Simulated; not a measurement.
# InCuTe2: the cost of one run

Computed with an electronic-structure code (DFT PBE, scalar-relativistic, plane waves, PAW, unless a step's input says otherwise).

## 1. Starting point

Symmetry: P-4m2, No. 115, tetragonal system. The conventional cell has a = 4.422 Å, b = 4.422 Å, c = 6.210 Å, α = 90.00°, β = 90.00°, γ = 90.00°. In (site symmetry -4m2) is surrounded by 4 Te at 2.82 Å. Cu (site symmetry -4m2) has 4 Te at 2.59 Å as nearest neighbours. Te (site symmetry 2mm) is surrounded by 2 Cu at 2.59 Å and 2 In at 2.82 Å.

As a file:

```cif
data_structure
_symmetry_space_group_name_H-M 'P 1'
_symmetry_Int_Tables_number 1
_cell_length_a 4.4216
_cell_length_b 4.4216
_cell_length_c 6.2098
_cell_angle_alpha 90.000
_cell_angle_beta 90.000
_cell_angle_gamma 90.000
_cell_volume 121.40
loop_
_atom_site_label
_atom_site_type_symbol
_atom_site_fract_x
_atom_site_fract_y
_atom_site_fract_z
_atom_site_occupancy
In1 In 0.50000 0.50000 0.50000 1
Cu1 Cu 0.00000 0.00000 0.00000 1
Te1 Te 0.00000 0.50000 0.21682 1
Te2 Te 0.50000 0.00000 0.78318 1
```

The structure comes from the Materials Project (structure only).

## 2. Strain and moves within the space group

The change: strain xx, yy, zz, yz, xz, xy = -2.3, -2.3, -3.8, +0.0, +0.0, +0.0 %; atoms moved by 0.10 Å root mean square, at most 0.14 Å.

File input.yaml:

```yaml
crystal:
  lattice:
    - [4.3204068626, 0.0, 0.0]
    - [0.0, 4.3204068626, 0.0]
    - [0.0, 0.0, 5.9745305582]
  atoms:
    - { symbol: In, position: [0.5, 0.5, 0.5] }
    - { symbol: Cu, position: [0.0, 0.0, 0.0] }
    - { symbol: Te, position: [0.0, 0.5, 0.1940438904] }
    - { symbol: Te, position: [0.5, 0.0, 0.8059561096] }
basis:
  ecutwfc: 420
kpoints:
  mp_grid: { grid: [10, 10, 8] }
hamiltonian:
  xc: pbe
scf:
  occupations: { method: gaussian, width: 0.1 }
output:
  forces: true
  stress: true
  eigenvalues: true
```

The run is started by

```
$ dft run input.yaml --threads 1 --pin off --max-ram 1331MiB --backend cpu --events-out ev --progress --plain --runs-dir out
```

What time and memory should one allow on 1 thread of an x86-64 CPU, shared host?

About 89 s, with a peak of 0.61 GiB.
